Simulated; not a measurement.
Input

```yaml
crystal:
  lattice:
    - [2.6443812518, 0.0, 0.0]
    - [0.0, 2.6443812518, 0.0]
    - [0.0, 0.0, 2.6443812518]
  atoms:
    - { symbol: Pd, position: [0.0, 0.0, 0.0] }
hamiltonian:
  xc: rpbe
  pseudopotentials:
    kind: paw
    paw:
      Pd: "pseudopotentials/Pd.paw"
basis:
  ecutwfc: 420
  fft_grid_basis: typed
kpoints:
  mp_grid: { grid: [13, 13, 13], shift: [0, 0, 0] }
magnetization:
  spin_polarized: false
scf:
  occupations: { method: fermi_dirac, width: 0.1 }
  lower_state_search: "off"
output:
  stress: true
```

and its output:

```
Engine: dft, x86_64-unknown-linux-gnu
Pseudopotentials: kind: paw
Pseudopotential: Pd, paw, valence charge 18, recommended cutoff 420 eV (normal) 
Functional definition: RPBE
  parameter kappa = 0.804
  parameter beta = 0.06672455060314922
  exchange = rpbe_x(kappa = kappa, mu = beta*pi^2/3)
  correlation = pbe_c(beta = beta)
Crystal: 1 atoms, lattice volume = 18.492 Å³
Basis set: ecut = 420 eV, 365 PW (Γ)
Bands: 13, of which v1, the nominal top of the filled ones, is band 9 counted from 1 (8 counted from 0)
Symmetry: 48 space group operations
Space group: Pm-3m (ITA 221), of the structure as read, at distance tolerance 2.6e-5 Å
k-points: 84 of 2197
Non-local potential: Pd, projectors of the file, l = 0: 2, l = 1: 2, l = 2: 2, l = 3: 1
PAW form: soft (Blöchl's): semilocal exchange-correlation on the pseudo side does not see the compensation charge
PAW frozen core: Pd, regenerated for the run's functional, and the local potential with it (the file was generated under x = pbe(κ = 0.804, μ = 0.2195149727645171), c = pbe(β = 0.06672455060314922))
PAW one-centre angular grid: Pd, 590 points (default); XC on 64 Gauss nodes
Initial density: superposition of atomic densities (neutral atoms: chi_scale 0, normalization atom), corrected by the library's trained network
Initial wavefunctions: pseudopotential atomic-orbital guess
Functional: x = rpbe, c = pbe(β = 0.06672455060314922)
SCF iter   1: F=—  HF=-6980.132799 eV  |F-HF|=—  |Δ(HF+E_count)|=         —  Δρ=1.03e-2  dr2=1.34e-2  ethr=1.77e-3  ⟨swp⟩=5.0  Hψ=6251  notcnv=0
SCF iter   2: F=—  HF=-6980.129789 eV  |F-HF|=—  |Δ(HF+E_count)|=   3.01e-3  Δρ=3.95e-3  dr2=9.95e-4  ethr=7.46e-5  ⟨swp⟩=1.0  Hψ=1764  notcnv=0
SCF iter   3: F=—  HF=-6980.129726 eV  |F-HF|=—  |Δ(HF+E_count)|=   6.29e-5  Δρ=1.13e-3  dr2=9.95e-5  ethr=5.53e-6  ⟨swp⟩=1.0  Hψ=1096  notcnv=0
SCF iter   4: F=—  HF=-6980.129734 eV  |F-HF|=—  |Δ(HF+E_count)|=   7.96e-6  Δρ=1.14e-4  dr2=1.48e-6  ethr=5.53e-7  ⟨swp⟩=2.3  Hψ=1476  notcnv=0
iter 5 did not close the SCF: its close was put off for the readings that it lacked (scf_convergence_deferred on its scf_iter line)
SCF iter   5: F=-6980.129735 eV  HF=-6980.129735 eV  |F-HF|=2.34e-9  |Δ(HF+E_count)|=   1.12e-6  Δρ=8.26e-6  dr2=6.00e-9  ethr=8.19e-9  ⟨swp⟩=2.4  Hψ=1729  notcnv=0
SCF iter   6: F=-6980.129735 eV  HF=-6980.129735 eV  |F-HF|=4.78e-10  |Δ(HF+E_count)|=   5.68e-9  Δρ=2.05e-6  dr2=7.29e-10  ethr=3.33e-11  ⟨swp⟩=1.4  Hψ=3472  notcnv=0
SCF 1 converged in 6 iterations: F = -6980.129735 eV  dr2 = 7.29e-10
SCF converged after 6 iterations
Free energy (F): -6980.129735 eV
Harris-Foulkes:  -6980.129735 eV  (|F-HF|=4.78e-10)
Internal energy: -6980.084519 eV  (E = F + TS)
E sigma→0 (E₀):  -6980.107127 eV
Entropy (-TS):   -0.045216 eV (-45.216 meV/atom)
Fermi energy:    14.839824 eV
--- Per-component energies (eV) ---
  E_band       = -219.450337
  E_kinetic    = 513.817332
  E_local      = -2152.752444  (includes V_loc(G=0)·N_el)
  E_nonlocal   = 217.062574
  E_hartree    = 871.388561
  E_xc         = -167.979142
  E_vxc        = -210.218873  (∫ρ·V_xc dr)
  E_paw        = -3758.588986  (= ΣΔE_a)
  E_vpaw       = -330.134673  (= ΣTr[D̂ρ^β])
  E_aug_tail   = 0.000164  (compensation charges beyond the density's cutoff)
  E_ewald      = -2502.923738
  E_core_change = -0.108841  (= ΣΔE_core)
  E_smearing   = -0.045216  (= −TS)
  E_closure    = -0.000000  (closes the sum)
  Σ components = -6980.129735   (vs F -6980.129735, Δ=0.00e0)
--- Stress (GPa, compression-positive) ---
       -0.086484      -0.000000       0.000000
        0.000000      -0.086484       0.000000
        0.000000       0.000000      -0.086484
  P = ⅓ Tr σ = -0.0865 GPa (-0.865 kbar)
```

Command:

```sh
dft run input.yaml --threads 2 --pin off --max-ram 5120MiB --backend cpu --events-out ev --progress --plain --runs-dir out
```

On 2 threads of Intel(R) Xeon(R) Platinum 8259CL CPU @ 2.50GHz (Skylake/Cascade Lake) (shared host) this took about 1.2 s of wall time and 1.7 s of CPU time.
